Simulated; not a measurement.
Trial structure of Zn₅CdO₆, not yet relaxed:

```xyz
12
Lattice="3.2942 0.0000 0.0000 0.0000 3.2942 0.0000 0.0000 0.0000 13.9762" Properties=species:S:1:pos:R:3 pbc="T T T"
Zn    0.0000    0.0000    9.3175
Zn    1.6471    1.6471   11.6469
Zn    1.6471    1.6471    2.3294
Zn    0.0000    0.0000    4.6587
Zn    1.6471    1.6471    6.9881
Cd    0.0000    0.0000    0.0000
O     1.6471    0.0000   10.4822
O     0.0000    1.6471   12.8115
O     1.6471    0.0000    1.1647
O     0.0000    1.6471    3.4941
O     1.6471    0.0000    5.8234
O     0.0000    1.6471    8.1528
```

These are results of DFT PBE, scalar-relativistic, plane waves, PAW, not measurements. Settings: cutoff 420 eV, Γ-centred mesh 6×6×2 on the computed 12-atom cell, Gaussian smearing of 0.10 eV; no spin polarisation.

Formation energies are uncorrected and refer to the elements' standard structures at the same level (O₂ as a molecule).

Question: Estimate its pressure, forces and energy as it stands.

Answer: The pressure is 6.1 GPa (the mean over three directions, positive in compression), the largest force is 3.28 eV/Å, and the energy is −1.26 eV/atom against the elements. The shortest distance is 2.02 Å.

Question: Is it a good guess?

Answer: A fair one: relaxing gains about 0.08 eV/atom in 10 ionic steps and ends at −1.336 eV/atom on the finer mesh. The symmetry stays P-4m2 (No. 115). The volume per atom grows by 2.7 %, from 12.6 to 13.0 Å³. The shortest distance goes from 2.02 Å (Cd–O and Zn–O) to 2.00 Å (Zn–O). Conventional cell: a = 3.313 Å, c = 14.194 Å. Around Zn on a site of symmetry 2mm lie 4 O at 2.00–2.01 Å; Cd has 4 O at 2.21 Å; around O on its first site lie 4 Zn at 2.00–2.01 Å; 4 more sites not described.

The last run used a 10×10×4 mesh (in the run's order of axes) for its 12-atom cell and Gaussian smearing of 0.02 eV. The relaxation can't lower the symmetry of the start, and the grade says only how near the guess is to its own end. A structure relaxed within its symmetry needn't be a true minimum.

Wall-clock times with 12 atoms in the input, where recorded: PBE single point, 37 s; PBE cell relaxation (2 runs), 4.5 to 10 min each. They ran on one thread of Intel Xeon at 2.5 GHz (Skylake/Cascade Lake). Launch command: `dft run input.yaml --threads 1 --pin off --max-ram 2560MiB --backend cpu --events-out ev --progress --plain --runs-dir out`. This isn't a like-for-like benchmark. The hosts were shared, so the times are rough. The program was a development build.
